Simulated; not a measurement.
**CsAu (CsCl type) with and without relativity**

```
Cs Au
1.0
     4.37190    0.00000    0.00000
     0.00000    4.37190    0.00000
     0.00000    0.00000    4.37190
Cs Au
1 1
Direct
  0.00000 0.00000 0.00000
  0.50000 0.50000 0.50000
```

The cell comes from a relaxation on PAW files under the same functional, begun from a prototype that needn't be the stable phase.

All-electron LAPW under PBE, with a Γ-centred 8×8×8 k mesh, Fermi–Dirac smearing of 0.05 eV, no spin polarisation. The basis error target is 0.5 meV/atom. The same cell is solved at each level of relativity (Schrödinger's equation, the scalar-relativistic one, Dirac's), and each level may then relax the cell.

The elements are taken as Au fcc, Cs bcc, each relaxed on PAW files under the same functional and computed by the same method as the compound; zero-point and thermal terms are left out. Formation energies keep the scalar-relativistic cells of compound and elements, so at the other levels neither side is at rest.

```tsv
level	P at the cell (GPa)	gap (eV)	ΔE(formation) at the fixed cells (eV/atom)	relaxed V (Å³/atom)
scalar-relativistic	0.00	1.08	?	41.78
non-relativistic	2.07	0.00	-0.065	?
with spin–orbit coupling	-0.06	1.06	-0.261	41.71
```

(1) Fill in "relaxed V (Å³/atom)" for the row "non-relativistic".

(2) Fill in "ΔE(formation) at the fixed cells (eV/atom)" for the row "scalar-relativistic".

(3) Does scalar relativity shrink or swell this crystal?

(4) How do the Löwdin populations move when relativity is switched off?

## Answers

(1) 51.09.

(2) -0.323.

(3) It shrinks it by 18.2 % in volume against the non-relativistic cell.

(4) Cs 6s 0.37 → 0.44, Au 6s 1.67 → 1.54 electrons an atom. The projections hold only the shells that the free atoms fill, so charge of other character is partly counted to these shells and partly left out.

Time and hardware: 6 timed runs behind this (inputs of 2 atoms) needed 17 s to 4.5 min of wall time each (median 38 s), on one thread of Arm Neoverse V1. Launch command: `dft run input.yaml --threads 1 --pin off --max-ram 2048MiB --backend cpu --events-out ev --progress --plain --runs-dir out`. The hosts were shared, so the times are rough. The program was a development build.
